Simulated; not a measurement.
The calculation used DFT PBE, scalar-relativistic, plane waves, PAW. All cells share a 420 eV cutoff and Γ-centred k meshes spaced at most about 0.3 Å⁻¹ (about 0.25 or finer for metals, 2π included). No spin polarisation.

These are static total energies at zero pressure.

Compare these two cells of Zn2S, each relaxed at this level.

A.

```yaml
crystal:
  lattice:
    - [2.65994, -2.63029, 0.00000]
    - [2.65994, 2.63029, 0.00000]
    - [-1.52773, 0.00000, 12.75526]
  atoms:
    - { symbol: Zn, position: [0.01663, 0.42042, 0.89009] }
    - { symbol: Zn, position: [0.57958, 0.98337, 0.10991] }
    - { symbol: Zn, position: [0.87322, 0.66502, 0.52028] }
    - { symbol: Zn, position: [0.33498, 0.12678, 0.47972] }
    - { symbol: Zn, position: [0.14730, 0.58779, 0.33477] }
    - { symbol: Zn, position: [0.41221, 0.85270, 0.66523] }
    - { symbol: S, position: [0.04803, 0.95197, 0.00000] }
    - { symbol: S, position: [0.61311, 0.51571, 0.22065] }
    - { symbol: S, position: [0.48429, 0.38689, 0.77935] }
```

B.

```yaml
crystal:
  lattice:
    - [6.64700, 0.00000, 0.00000]
    - [-3.32350, 5.75647, 0.00000]
    - [0.00000, 0.00000, 6.32736]
  atoms:
    - { symbol: Zn, position: [0.44364, 0.33779, 0.33860] }
    - { symbol: Zn, position: [0.66221, 0.10585, 0.67194] }
    - { symbol: Zn, position: [0.89415, 0.55636, 0.00527] }
    - { symbol: Zn, position: [0.33779, 0.44364, 0.66140] }
    - { symbol: Zn, position: [0.10585, 0.66221, 0.32806] }
    - { symbol: Zn, position: [0.55636, 0.89415, 0.99473] }
    - { symbol: S, position: [0.48509, 0.00000, 0.33333] }
    - { symbol: S, position: [0.00000, 0.48509, 0.66667] }
    - { symbol: S, position: [0.51491, 0.51491, 0.00000] }
```

Question: Which form is favoured at zero pressure, and by what margin per atom?

Answer: A is lower, by 178 meV/atom. A has space group C2 (No. 5), 19.8 Å³/atom and no gap on its mesh; B has space group P3_121 (No. 152), 26.9 Å³/atom and a gap of 1.33 eV. Counting S atoms around Zn (those within 1.25 times the shortest such distance or 1.15 times the sum of covalent radii, 1.27 where that leaves under three; the shortest distance is added where it exceeds 1.18 times the sum of covalent radii; a slash parts the counts of unlike sites), A has Zn 2/4/5 from 3.9 Å and B has Zn 2. The denser one is the lower, and pressure would at first widen the difference. In A, around Zn on its first site lie 4 S at 2.34–2.35 Å and 12 Zn at 3.74–3.99 Å; Zn on its second site has 6 Zn at 2.57–2.69 Å and 1 Zn at 2.85 Å; around S on a site of symmetry 2 lie 4 Zn at 2.34 Å; 2 more sites not described. In B, around Zn lie 2 S at 2.38–2.40 Å and 1 Zn at 2.38 Å; S has 4 Zn at 2.38–2.40 Å. Origin: A, invented, then shaken at random and relaxed again; B, invented.

Kohn–Sham gaps at this level usually fall short of measured ones. Cells relaxed within their symmetry can be saddle points.
